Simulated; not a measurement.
# A defect in a wire: Ir wire along [110], 4 atoms a period, K placed on top of one Ir

What does the defect do to the conductance?

Calculated with an electronic-structure code; DFT PBE, plane waves, PAW; relaxation of a wire's period, in the first sound run; inputs show where later runs differ.

### Step 1. The starting structure

The cell holds 4 atoms: 4 Ir. Its edges and angles: a = 10.670 Å, b = 9.537 Å, c = 2.737 Å, α = 90.0°, β = 90.0°, γ = 90.0°. Vacuum lies along a and b. The structure's axis is c.

As a file:

```cif
data_structure
_symmetry_space_group_name_H-M 'P 1'
_symmetry_Int_Tables_number 1
_cell_length_a 10.6700
_cell_length_b 9.5370
_cell_length_c 2.7365
_cell_angle_alpha 90.000
_cell_angle_beta 90.000
_cell_angle_gamma 90.000
_cell_volume 278.47
loop_
_atom_site_label
_atom_site_type_symbol
_atom_site_fract_x
_atom_site_fract_y
_atom_site_fract_z
_atom_site_occupancy
Ir1 Ir 0.31865 0.49997 0.00000 1
Ir2 Ir 0.68135 0.49997 0.00000 1
Ir3 Ir 0.50000 0.35651 0.50000 1
Ir4 Ir 0.50000 0.64344 0.50000 1
```

### Step 2. Relaxing the period

Band widths follow the bond lengths, so the wire is relaxed first. The atoms and the third cell vector are free; the box across stays fixed as vacuum. Moments are seeded so that a magnetic state can form if it lies lower. A Fermi-Dirac smearing is set since the result may be a metal. The pressure printed is a third of the stress's trace over the whole box, vacuum included; only the stress along the axis is relaxed.

input.yaml reads:

```yaml
crystal:
  lattice:
    - [10.67, 0.0, 0.0]
    - [0.0, 9.537, 0.0]
    - [0.0, 0.0, 2.7365032432]
  atoms:
    - { symbol: Ir, position: [0.318650422, 0.499973956, 0.0], spin: 0.8 }
    - { symbol: Ir, position: [0.681349578, 0.499973956, 0.0], spin: 0.8 }
    - { symbol: Ir, position: [0.5, 0.356506239, 0.5], spin: 0.8 }
    - { symbol: Ir, position: [0.5, 0.643441674, 0.5], spin: 0.8 }
magnetization:
  spin_polarized: true
kpoints:
  mp_grid: { grid: [1, 1, 30] }
scf:
  occupations: { method: fermi_dirac, width: 0.05 }
hamiltonian:
  xc: pbe
relax:
  cell: { fix: [a, b, alpha, beta, gamma] }
  max_steps: 60
```

Launch:

```sh
$ dft run input.yaml --threads 8 --pin off --max-ram 16384MiB --backend cpu --events-out ev --progress --plain --runs-dir out
```

Numbers of over 12 decimals in the logs are rounded to 6 here.

The program printed:

```text
Engine: dft, aarch64-unknown-linux-gnu
Pseudopotentials: kind: paw
Pseudopotential: Ir, paw, valence charge 17, recommended cutoff 420 eV (normal), Ir.paw
Functional definition: PBE
  parameter kappa = 0.804
  parameter beta = 0.066725
  exchange = pbe_x(kappa = kappa, mu = beta*pi^2/3)
  correlation = pbe_c(beta = beta)
Crystal: 4 atoms, lattice volume = 278.466 Å³
Basis set: ecut = 420 eV, 5469 PW (Γ), exchange–correlation on 144×128×40 points (8 copies of the dense FFT grid, shifted against one another)
Bands: 43, of which v1, the nominal top of the filled ones, is band 34 counted from 1 (33 counted from 0)
Symmetry: 8 space group operations
Space group: Pmmm (ITA 47), of the structure as read, at distance tolerance 6.5e-5 Å
Magnetic group: BNS 47.249 (UNI 347), of the structure as read, at distance tolerance 6.5e-5 Å
k-points: 16 of 30
Non-local potential: Ir, projectors of the file, l = 0: 3, l = 1: 2, l = 2: 2, l = 3: 1
PAW form: soft (Blöchl's): semilocal exchange-correlation on the pseudo side does not see the compensation charge
PAW one-centre angular grid: Ir, 590 points (default); XC on 64 Gauss nodes
Initial density: superposition of atomic densities (neutral atoms: chi_scale 0, normalization atom)
Starting moments: Σ|m| = 3.2 μB on 4 of 4 sites
Initial wavefunctions: pseudopotential atomic-orbital guess
Functional: x = pbe(κ = 0.804, μ = 0.219515), c = pbe(β = 0.066725)
SCF iter   1: F=—  HF=-47731.970555 eV  |F-HF|=—  |Δ(HF+E_count)|=         —  Δρ=1.38e-2 (↑1.05e-2 ↓1.38e-2)  dr2=3.70e0  dr2_m=6.98e-2  M=2.663 μB ∫|m|=2.677 μB  β_m=0.30  ethr=3.10e-3  ⟨swp⟩=8.4  Hψ=6025  notcnv=0  defer=1
Mixer restart at iter 1: flushing history
preconditioner: auto → LDOS  [metal: Δε(μ)=0.025 eV  Ē_g=5.193 eV  σ=0.050 eV  W_gap=0.13  n_scr=36 (ndim 8)  ℏωp=13.4 eV  f_vac=0.612  D(μ)=10.39/eV (n_scr^D=72)]
spin=Collinear: LDOS preconditioning applied to the charge; magnetization (m = ρ↑ − ρ↓) channel mixes plain (no charge-response kernel on spin).
SCF iter   2: F=—  HF=-47731.865465 eV  |F-HF|=—  |Δ(HF+E_count)|=   1.05e-1  Δρ=8.16e-3 (↑6.97e-3 ↓8.16e-3)  dr2=5.12e-1  dr2_m=4.35e-2  M=2.539 μB ∫|m|=2.568 μB  β_m=0.37  ethr=3.10e-3  ⟨swp⟩=2.2  Hψ=2462  notcnv=0  defer=26
SCF iter   3: F=—  HF=-47732.246585 eV  |F-HF|=—  |Δ(HF+E_count)|=   3.81e-1  Δρ=4.58e-3 (↑4.55e-3 ↓4.58e-3)  dr2=9.02e-2  dr2_m=2.11e-2  M=2.420 μB ∫|m|=2.469 μB  β_m=0.63  ethr=7.53e-4  ⟨swp⟩=2.5  Hψ=2126  notcnv=0  defer=26
SCF iter   4: F=—  HF=-47732.518832 eV  |F-HF|=—  |Δ(HF+E_count)|=         —  Δρ=4.87e-3 (↑4.87e-3 ↓4.67e-3)  dr2=1.16e-2  dr2_m=5.28e-2  M=1.714 μB ∫|m|=1.793 μB  β_m=0.63  ethr=1.33e-4  ⟨swp⟩=3.2  Hψ=2409  notcnv=0  defer=27
SCF iter   5: F=—  HF=-47732.519874 eV  |F-HF|=—  |Δ(HF+E_count)|=   1.04e-3  Δρ=2.64e-3 (↑2.54e-3 ↓2.64e-3)  dr2=2.68e-3  dr2_m=1.59e-2  M=1.598 μB ∫|m|=1.668 μB  β_m=0.81  ethr=1.70e-5  ⟨swp⟩=2.4  Hψ=2429  notcnv=0  defer=27
SCF iter   6: F=—  HF=-47732.525068 eV  |F-HF|=—  |Δ(HF+E_count)|=   5.19e-3  Δρ=8.07e-4 (↑8.07e-4 ↓6.77e-4)  dr2=7.78e-4  dr2_m=1.24e-3  M=1.400 μB ∫|m|=1.452 μB  β_m=0.86  ethr=3.94e-6  ⟨swp⟩=2.5  Hψ=3089  notcnv=0  defer=29
SCF iter   7: F=—  HF=-47732.526154 eV  |F-HF|=—  |Δ(HF+E_count)|=   1.09e-3  Δρ=2.72e-4 (↑2.49e-4 ↓2.72e-4)  dr2=6.37e-5  dr2_m=1.60e-4  M=1.344 μB ∫|m|=1.387 μB  β_m=0.93  ethr=1.14e-6  ⟨swp⟩=2.8  Hψ=2924  notcnv=0  defer=29
SCF iter   8: F=—  HF=-47732.526612 eV  |F-HF|=—  |Δ(HF+E_count)|=   4.58e-4  Δρ=9.00e-5 (↑7.10e-5 ↓9.00e-5)  dr2=1.81e-5  dr2_m=1.25e-5  M=1.298 μB ∫|m|=1.336 μB  β_m=0.93  ethr=9.37e-8  ⟨swp⟩=3.0  Hψ=3125  notcnv=0  defer=29
SCF iter   9: F=—  HF=-47732.526620 eV  |F-HF|=—  |Δ(HF+E_count)|=   8.86e-6  Δρ=4.78e-5 (↑4.78e-5 ↓3.20e-5)  dr2=2.43e-6  dr2_m=3.59e-6  M=1.296 μB ∫|m|=1.334 μB  β_m=0.96  ethr=2.66e-8  ⟨swp⟩=2.5  Hψ=2832  notcnv=0  defer=29
SCF iter  10: F=—  HF=-47732.526627 eV  |F-HF|=—  |Δ(HF+E_count)|=   6.10e-6  Δρ=2.06e-5 (↑1.84e-5 ↓2.06e-5)  dr2=6.58e-7  dr2_m=8.81e-7  M=1.296 μB ∫|m|=1.334 μB  β_m=0.98  ethr=3.57e-9  ⟨swp⟩=2.6  Hψ=2621  notcnv=0  defer=29
SCF iter  11: F=—  HF=-47732.526628 eV  |F-HF|=—  |Δ(HF+E_count)|=   1.19e-6  Δρ=1.27e-5 (↑1.27e-5 ↓1.24e-5)  dr2=4.44e-7  dr2_m=3.20e-7  M=1.296 μB ∫|m|=1.335 μB  β_m=0.99  ethr=9.68e-10  ⟨swp⟩=2.6  Hψ=2654  notcnv=0  defer=29
SCF iter  12: F=—  HF=-47732.526628 eV  |F-HF|=—  |Δ(HF+E_count)|=   3.75e-7  Δρ=8.06e-6 (↑8.06e-6 ↓4.90e-6)  dr2=4.92e-7  dr2_m=6.24e-8  M=1.298 μB ∫|m|=1.336 μB  β_m=0.87  ethr=6.53e-10  ⟨swp⟩=2.5  Hψ=2927  notcnv=0  defer=29
SCF iter  13: F=—  HF=-47732.526628 eV  |F-HF|=—  |Δ(HF+E_count)|=   1.92e-8  Δρ=3.77e-6 (↑3.24e-6 ↓3.77e-6)  dr2=9.26e-8  dr2_m=2.33e-8  M=1.298 μB ∫|m|=1.337 μB  β_m=0.88  ethr=6.53e-10  ⟨swp⟩=2.3  Hψ=2443  notcnv=0  defer=29
SCF iter  14: F=—  HF=-47732.526628 eV  |F-HF|=—  |Δ(HF+E_count)|=   1.48e-8  Δρ=1.45e-6 (↑1.09e-6 ↓1.45e-6)  dr2=9.93e-9  dr2_m=2.42e-9  M=1.299 μB ∫|m|=1.338 μB  β_m=0.83  ethr=1.36e-10  ⟨swp⟩=2.3  Hψ=2263  notcnv=0  defer=29
SCF iter  15: F=-47732.526628 eV  HF=-47732.526628 eV  |F-HF|=1.67e-9  |Δ(HF+E_count)|=   2.15e-9  Δρ=5.22e-7 (↑5.22e-7 ↓3.81e-7)  dr2=2.41e-9  dr2_m=1.05e-10  M=1.299 μB ∫|m|=1.338 μB  ethr=1.46e-11  ⟨swp⟩=1.3  Hψ=4614  notcnv=0
SCF 1 converged in 15 iterations: F = -47732.526628 eV  dr2 = 2.41e-9
  greatest PAW one-centre occupation: 1.000 electrons in one spin orbital (limit 2), on the Ir atom at site 3 (counted from 0), in its partial waves of l = 0
relax step   1: F+E_penalty+E_count = -47732.52662812 eV  Δ(F+E_penalty+E_count) = +0.000e0 eV  max|allowed force component| = 2.633e0 eV/Å  Δτ_max = 0.0000 Å  P = -6.335 GPa  Ω = 278.466 Å³  fix = [a, b, alpha, beta, gamma]  reactions: a -5.565, b -4.055 GPa  (15 SCF iters, dr2 threshold 1.00e-7 eV, accepted)
Crystal: 4 atoms, lattice volume = 267.440 Å³
Basis set: ecut = 420 eV, 5285 PW (Γ), exchange–correlation on 144×128×40 points (8 copies of the dense FFT grid, shifted against one another)
Initial density: handed on by an earlier stage of this run
Starting moments: Σ|m| = 3.2 μB on 4 of 4 sites; this step starts from the density that it was given
Initial wavefunctions: those handed on with the density
iter 1 solved again at ethr=6.65e-4 eV; its pass at ethr=3.10e-3 eV (dr2=4.52e-1 eV) is discarded
SCF iter   1: F=—  HF=-47732.983416 eV  |F-HF|=—  |Δ(HF+E_count)|=         —  Δρ=1.60e-2 (↑1.60e-2 ↓1.17e-2)  dr2=4.61e-1  dr2_m=2.81e-1  M=0.145 μB ∫|m|=0.226 μB  β_m=0.30  ethr=6.65e-4  ⟨swp⟩=1.2  Hψ=7113  notcnv=0
[...]
relax step   3: F+E_penalty+E_count = -47733.46856549 eV  Δ(F+E_penalty+E_count) = -5.034e-1 eV  max|allowed force component| = 1.319e0 eV/Å  Δτ_max = 0.0806 Å  P = +1.862 GPa  Ω = 263.419 Å³  energy of the carried Pulay correction = +1.478e-3 eV  fix = [a, b, alpha, beta, gamma]  reactions: a +2.889, b +0.926 GPa  (14 SCF iters, dr2 threshold 4.00e-7 eV, accepted)
[...]
relax step   4: F+E_penalty+E_count = -47733.57733951 eV  Δ(F+E_penalty+E_count) = -1.088e-1 eV  max|allowed force component| = 3.124e-1 eV/Å  Δτ_max = 0.0847 Å  P = -0.438 GPa  Ω = 264.493 Å³  energy of the carried Pulay correction = +1.370e-3 eV  fix = [a, b, alpha, beta, gamma]  reactions: a -0.037, b -0.364 GPa  (11 SCF iters, dr2 threshold 4.00e-7 eV, accepted)
[...]
relax step   5: F+E_penalty+E_count = -47733.58666458 eV  Δ(F+E_penalty+E_count) = -9.325e-3 eV  max|allowed force component| = 6.876e-2 eV/Å  Δτ_max = 0.0191 Å  P = +0.036 GPa  Ω = 262.838 Å³  energy of the carried Pulay correction = +1.537e-3 eV  fix = [a, b, alpha, beta, gamma]  reactions: a +0.002, b +0.215 GPa  (9 SCF iters, dr2 threshold 4.00e-7 eV, accepted)
[...]
relax step   6: F+E_penalty+E_count = -47733.58695024 eV  Δ(F+E_penalty+E_count) = -2.857e-4 eV  max|allowed force component| = 9.154e-3 eV/Å  Δτ_max = 0.0034 Å  P = +0.057 GPa  Ω = 262.649 Å³  energy of the carried Pulay correction = +1.556e-3 eV  fix = [a, b, alpha, beta, gamma]  reactions: a +0.042, b +0.104 GPa  (7 SCF iters, dr2 threshold 2.96e-7 eV, accepted)
Basis set: ecut = 420 eV, 5161 PW (Γ), exchange–correlation on 144×128×36 points (8 copies of the dense FFT grid, shifted against one another)
Initial wavefunctions: pseudopotential atomic-orbital guess (no wavefunctions were taken with the density)
iter 1 solved again at ethr=1.14e-6 eV; its pass at ethr=3.10e-3 eV (dr2=7.76e-4 eV) is discarded
SCF iter   1: F=—  HF=-47733.583947 eV  |F-HF|=—  |Δ(HF+E_count)|=         —  Δρ=6.91e-5 (↑6.91e-5 ↓6.91e-5)  dr2=1.40e-5  dr2_m=8.42e-11  M=-0.000 μB ∫|m|=0.000 μB  β_m=0.65  ethr=1.14e-6  ⟨swp⟩=3.6  Hψ=10242  notcnv=0
preconditioner: auto → LDOS  [metal: Δε(μ)=0.035 eV  Ē_g=5.923 eV  σ=0.050 eV  W_gap=0.17  n_scr=20 (ndim 8)  ℏωp=13.7 eV  f_vac=0.633  D(μ)=5.12/eV (n_scr^D=26)]
spin=Collinear: LDOS preconditioning applied to the charge; magnetization (m = ρ↑ − ρ↓) channel mixes plain (no charge-response kernel on spin).
SCF iter   2: F=—  HF=-47733.584289 eV  |F-HF|=—  |Δ(HF+E_count)|=   3.42e-4  Δρ=2.20e-5 (↑2.20e-5 ↓2.20e-5)  dr2=9.68e-7  dr2_m=3.65e-11  M=-0.000 μB ∫|m|=0.000 μB  β_m=0.54  ethr=2.06e-8  ⟨swp⟩=2.7  Hψ=2838  notcnv=0
SCF iter   3: F=—  HF=-47733.584290 eV  |F-HF|=—  |Δ(HF+E_count)|=   1.62e-6  Δρ=7.42e-6 (↑7.42e-6 ↓7.41e-6)  dr2=2.62e-7  dr2_m=1.57e-11  M=-0.000 μB ∫|m|=0.000 μB  β_m=0.57  ethr=1.42e-9  ⟨swp⟩=2.2  Hψ=2214  notcnv=0
SCF iter   4: F=—  HF=-47733.584290 eV  |F-HF|=—  |Δ(HF+E_count)|=   2.57e-7  Δρ=2.22e-6 (↑2.22e-6 ↓2.19e-6)  dr2=3.63e-8  dr2_m=5.76e-12  M=-0.000 μB ∫|m|=0.000 μB  β_m=0.58  ethr=3.85e-10  ⟨swp⟩=2.0  Hψ=1923  notcnv=0
SCF iter   5: F=—  HF=-47733.584290 eV  |F-HF|=—  |Δ(HF+E_count)|=   1.79e-8  Δρ=1.01e-6 (↑1.01e-6 ↓9.82e-7)  dr2=1.42e-8  dr2_m=2.68e-12  M=-0.000 μB ∫|m|=0.000 μB  β_m=0.64  ethr=5.34e-11  ⟨swp⟩=3.3  Hψ=2750  notcnv=0
SCF iter   6: F=—  HF=-47733.584290 eV  |F-HF|=—  |Δ(HF+E_count)|=   6.72e-9  Δρ=4.89e-7 (↑4.89e-7 ↓4.70e-7)  dr2=3.10e-9  dr2_m=9.59e-13  M=-0.000 μB ∫|m|=0.000 μB  β_m=0.72  ethr=2.08e-11  ⟨swp⟩=1.7  Hψ=1567  notcnv=0
SCF iter   7: F=—  HF=-47733.584290 eV  |F-HF|=—  |Δ(HF+E_count)|=   2.87e-9  Δρ=9.50e-8 (↑9.50e-8 ↓8.73e-8)  dr2=1.44e-10  dr2_m=1.88e-13  M=-0.000 μB ∫|m|=0.000 μB  β_m=0.81  ethr=4.55e-12  ⟨swp⟩=2.0  Hψ=1898  notcnv=0
SCF iter   8: F=-47733.584290 eV  HF=-47733.584290 eV  |F-HF|=0.00e0  |Δ(HF+E_count)|=  4.37e-11  Δρ=1.85e-8 (↑1.85e-8 ↓1.68e-8)  dr2=4.83e-12  dr2_m=2.65e-14  M=-0.000 μB ∫|m|=0.000 μB  ethr=1.00e-12  ⟨swp⟩=3.9  Hψ=5336  notcnv=0
the starting moments were not kept: the SCF closed with an absolute magnetisation of 7.8e-7 μB, where they sum to 3.2 μB in size (4 sites). That is at most 0.1 of that sum. Measured as dr2_m measures the in/out step, that magnetisation stands 3.8e-14 eV from none, at or under the dr2_threshold of 4.0e-11 eV: it is no larger than a step whose dr2_m would equal this threshold.
SCF 7 converged in 8 iterations: F = -47733.584290 eV  dr2 = 4.83e-12
relax step   7: F+E_penalty+E_count = -47733.58429048 eV  Δ(F+E_penalty+E_count) = +2.660e-3 eV  max|allowed force component| = 9.651e-3 eV/Å  Δτ_max = 0.0000 Å  P = +0.067 GPa  Ω = 262.649 Å³  fix = [a, b, alpha, beta, gamma]  reactions: a +0.050, b +0.110 GPa  stress off target by 4.08e-2 GPa on what of the cell is left free  SCF on the basis re-selected at this cell (its energy is not comparable with the rows above)  (8 SCF iters)
basis re-selected at this cell: Δ(F+E_penalty+E_count) = +2.660e-3 eV, ΔP = +0.010 GPa vs the last step (what re-selecting the basis moved, of the pressure what is left beyond the Pulay correction that the steps carried, after the strain that the cell walked since its last selection, with what the two solves' SCF thresholds leave and, on support functions, any second-order correction that the steps lacked; it is no measure of the basis error at this ecutwfc). The dense FFT grid was sized anew with the basis: this SCF ran on 72×64×18 points, the steps before it on 72×64×20, so part of this shift can come from that change (see relax.cell in the input reference). [rest of the remark cut]
SCF converged after 8 iterations
Magnetization: -0.0000 μB (34.0000 up, 34.0000 down)
Absolute magnetization: 0.0000 μB (∫|ρ↑−ρ↓|, with the PAW one-centre terms)
Spin contamination: 0.0000 ħ² per cell (⟨S²⟩ above its minimum at these occupations)
Per-site moments (μB) at R_I (Å): [(-9.243083441651336e-8, 1.064690), (-9.243083439606851e-8, 1.064690), (-8.320724914763754e-8, 1.026546), (-8.320724929857049e-8, 1.026546)]
Free energy (F): -47733.584290 eV
Harris-Foulkes:  -47733.584290 eV  (|F-HF|=0.00e0)
Internal energy: -47733.539453 eV  (E = F + TS)
E sigma→0 (E₀):  -47733.561872 eV
Entropy (-TS):   -0.044838 eV (-11.209 meV/atom)
Fermi energy:    1.592122 eV
--- Per-component energies (eV) ---
  E_band       = -1933.905248
  E_kinetic    = 2484.241387
  E_local      = -28935.028394  (includes V_loc(G=0)·N_el)
  E_nonlocal   = 297.510670
  E_hartree    = 13168.709696
  E_xc         = -1062.847235
  E_vxc        = -1187.702398  (∫ρ·V_xc dr)
  E_paw        = -36895.519354  (= ΣΔE_a)
  E_vpaw       = -930.345899  (= ΣTr[D̂ρ^β])
  E_aug_tail   = 0.000269  (compensation charges beyond the density's cutoff)
  E_ewald      = 3209.393509
  E_smearing   = -0.044838  (= −TS)
  E_closure    = -0.000000  (closes the sum)
  Σ components = -47733.584290   (vs F -47733.584290, Δ=0.00e0)
--- Forces (eV/Å), atoms counted from 1 ---
  atom   1  Ir    -0.00965119     0.00000000     0.00000000
  atom   2  Ir     0.00965119     0.00000000     0.00000000
  atom   3  Ir    -0.00000000     0.00406325     0.00000000
  atom   4  Ir    -0.00000000    -0.00406325     0.00000000
  max |Σ_I F_I| component: 1.73e-18 eV/Å
--- Stress (GPa, compression-positive) ---
        0.050412       0.000000       0.000000
        0.000000       0.109765       0.000000
        0.000000       0.000000       0.040813
  P = ⅓ Tr σ = 0.0670 GPa (0.670 kbar)
--- Relaxed structure (6 steps of the walk, 6 accepted, 1 SCFs on fresh bases) ---
  F+E_penalty+E_count = -47733.58429048 eV   max|allowed force component| = 9.651e-3 eV/Å   (the final SCF, on the basis selected at the relaxed cell)
  cell:  # Å, volume = 262.6489 Å³
    - [10.67, 0.0, 0.0]
    - [0.0, 9.537, 0.0]
    - [0.0, 0.0, 2.581068]
  atoms:
    - { symbol: Ir, position: [0.322747, 0.49997395625, 0.0] }
    - { symbol: Ir, position: [0.677253, 0.49997395625, 0.0] }
    - { symbol: Ir, position: [0.5, 0.369503, 0.5] }
    - { symbol: Ir, position: [0.5, 0.630445, 0.5] }
```

Elapsed: 35 s, on 8 threads of Arm Neoverse V2, shared host; peak memory 0.95 GiB.

Step by step:

```
step  energy less that of the first step (eV)  largest force component (eV/Å)  pressure (GPa)  volume (Å³)
   1                                   0.0000                          2.6331           -6.33       278.47
   2                                  -0.4385                          3.7561            5.16       267.44
   3                                  -0.9419                          1.3191            1.86       263.42
   4                                  -1.0507                          0.3124           -0.44       264.49
   5                                  -1.0600                          0.0688            0.04       262.84
   6                                  -1.0603                          0.0092            0.06       262.65
  7*                                  -1.0577                          0.0097            0.07       262.65
```

Relaxation steps marked * repeat the geometry before them on a plane-wave basis chosen anew for their cell, so energy and pressure can jump there.

The run keeps the 8 symmetry operations that it works with, so distortions that break them were not tested.

```
cell as run  before  after  change
      c (Å)   2.737  2.581  -5.7 %
```

The atoms that moved most (Å, along periodic axes as changes of fractional coordinates times the final cell, across vacuum about the mean position):

```
atom      dx      dy     dz  length
 Ir4   0.000  -0.124  0.000   0.124
 Ir3   0.000   0.124  0.000   0.124
 Ir2  -0.044   0.000  0.000   0.044
 Ir1   0.044   0.000  0.000   0.044
```

Final coordinates:

```cif
data_structure
_symmetry_space_group_name_H-M 'P 1'
_symmetry_Int_Tables_number 1
_cell_length_a 10.6700
_cell_length_b 9.5370
_cell_length_c 2.5811
_cell_angle_alpha 90.000
_cell_angle_beta 90.000
_cell_angle_gamma 90.000
_cell_volume 262.65
loop_
_atom_site_label
_atom_site_type_symbol
_atom_site_fract_x
_atom_site_fract_y
_atom_site_fract_z
_atom_site_occupancy
Ir1 Ir 0.32275 0.49997 0.00000 1
Ir2 Ir 0.67725 0.49997 0.00000 1
Ir3 Ir 0.50000 0.36950 0.50000 1
Ir4 Ir 0.50000 0.63044 0.50000 1
```

This step gave:

- energy at zero smearing: -47733.5619 eV
- cell length along the wire: 2.581 Å

The cell's length comes to 2.581 Å with no moment.

(Continued in part 2 of 4.)

[Logs are printed without paths, hosts, clocks, repeated set-up lines and the standing remarks that a program may print on its own settings, such as how far it seeks lower states.]

[Hosts, paths, dates, database ids (printed as entryN), source tags and the programs' standing remarks are cut or masked in the printed files.]
